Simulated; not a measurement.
The calculation used DFT PBE, scalar-relativistic, plane waves, PAW. Settings: cutoff 420 eV, Γ-centred meshes spaced at most about 0.3 Å⁻¹, and about 0.25 Å⁻¹ or finer for metals (2π included), Gaussian smearing. No spin polarisation.

These are static total energies at zero pressure.

Compare these two cells of BeAlS₃, each relaxed at this level.

A.

```xyz
5
Lattice="4.3173 0.0000 0.0000 0.0000 4.3173 0.0000 0.0000 0.0000 6.5587" Properties=species:S:1:pos:R:3 pbc="T T T"
Be    0.0000    0.0000    4.5183
Al    2.1586    2.1586    3.0070
S     2.1586    2.1586    0.8377
S     2.1586    0.0000    4.1087
S     0.0000    2.1586    4.1087
```

B.

```xyz
5
Lattice="2.8173 1.6266 3.0094 -2.8173 1.6266 3.0094 0.0000 -3.2531 3.0094" Properties=species:S:1:pos:R:3 pbc="T T T"
Be    0.0000    0.0000    4.5141
Al    0.0000    0.0000    0.0000
S    -1.4086   -0.8133    3.0094
S     1.4086   -0.8133    3.0094
S     0.0000    1.6266    3.0094
```

Task: Which form is favoured at zero pressure, and by what margin per atom?

Result: A is lower, by 0.38 eV/atom. A has space group P4mm (No. 99), 24.4 Å³/atom and no gap on its mesh; B has space group R-3m (No. 166), 16.5 Å³/atom and no gap. Counting S atoms around Al and Be (those within 1.25 times the shortest such distance or 1.15 times the sum of covalent radii; a plus sign parts nearer from farther groups; the shortest distance is added where it is long for a bond), A has Be 4, Al 1+4 and B has Be 6, Al 6+6 from 2.8 Å. In A, Be has 4 S at 2.20 Å; around Al lie 1 S at 2.17 Å and 4 S at 2.42 Å; S on a site of symmetry 4mm has 1 Al at 2.17 Å; 1 more site not described. In B, around Be lie 6 S at 2.22 Å; Al has 6 S at 2.82 Å and 6 S at 3.42 Å; S has 2 Be at 2.22 Å, 2 Al at 2.82 Å and 4 S at 2.82 Å. Both come from invented guesses.

Weakly bound directions are ill-defined at this level, which has no dispersion term (P4mm), and this can change margins and order among such cells. In P4mm, R-3m an odd number of electrons in the primitive cell allows no gap without spin; a larger cell or a magnetic state could open one. Cells relaxed within their symmetry can be saddle points.
